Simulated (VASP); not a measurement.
A run of VASP 6.6.1 is set up as follows.

The input INCAR:

```
PREC     = Accurate       # precision mode
ENCUT    = 600            # plane-wave cutoff, eV
EDIFF    = 1E-6           # SCF threshold, eV
ISMEAR   = -1             # smearing method
SIGMA    = 0.1            # smearing width, eV
LREAL    = False          # projectors in reciprocal space
LASPH    = True           # aspherical terms in the spheres
NELM     = 100            # most SCF steps
ALGO     = Fast           # electronic algorithm
ISIF     = 3              # what is computed and relaxed
LWAVE    = False          # write WAVECAR
LCHARG   = False          # write CHGCAR
GGA      = PE             # functional
IBRION   = 2              # ionic algorithm
NSW      = 60             # ionic steps
EDIFFG   = -0.01          # ionic threshold
```

File KPOINTS:

```
regular mesh
0
Gamma
  5 5 2
```

Contents of POSCAR:

```
CdAu
1.0
    3.8585790000      0.0000000000      0.0000000000
    0.0000000000      3.8585790000      0.0000000000
    0.0000000000      0.0000000000     12.1789180000
Au Cd
4 4
Direct
    0.0000000000      0.0000000000      0.0000000000
    0.5000000000      0.0000000000      0.5000000000
    0.5000000000      0.5000000000      0.0000000000
    0.0000000000      0.5000000000      0.5000000000
    0.2500000000      0.2500000000      0.1530000000
    0.2500000000      0.2500000000      0.6530000000
    0.7500000000      0.7500000000      0.3470000000
    0.7500000000      0.7500000000      0.8470000000
```

Potentials or basis: VASP PAW PBE potentials, release 64 (Au, Cd).

Launch:

```bash
$ cat potpaw_PBE.64/Au/POTCAR potpaw_PBE.64/Cd/POTCAR > POTCAR
$ mpirun -np 1 vasp_std > vasp.out
```

(1) Predict the band gap on the k mesh.

(2) What does it give for the space group after relaxing (to 0.05 Å)?

(3) Predict the relaxed cell.

(4) Estimate the relaxed volume.

Results:

(1) none (metal or under the smearing width).

(2) P4_2/ncm (No. 138).

(3) a = 3.850 Å, b = 3.850 Å, c = 12.575 Å, α = 90.00°, β = 90.00°, γ = 90.00°.

(4) 23.30 Å³/atom.

Cost: the PBE cell relaxation behind this (8 atoms in its input) took 53 min (wall time) on one MPI rank of AMD EPYC 7R43 (Zen 3). The host was shared, so the time is rough.
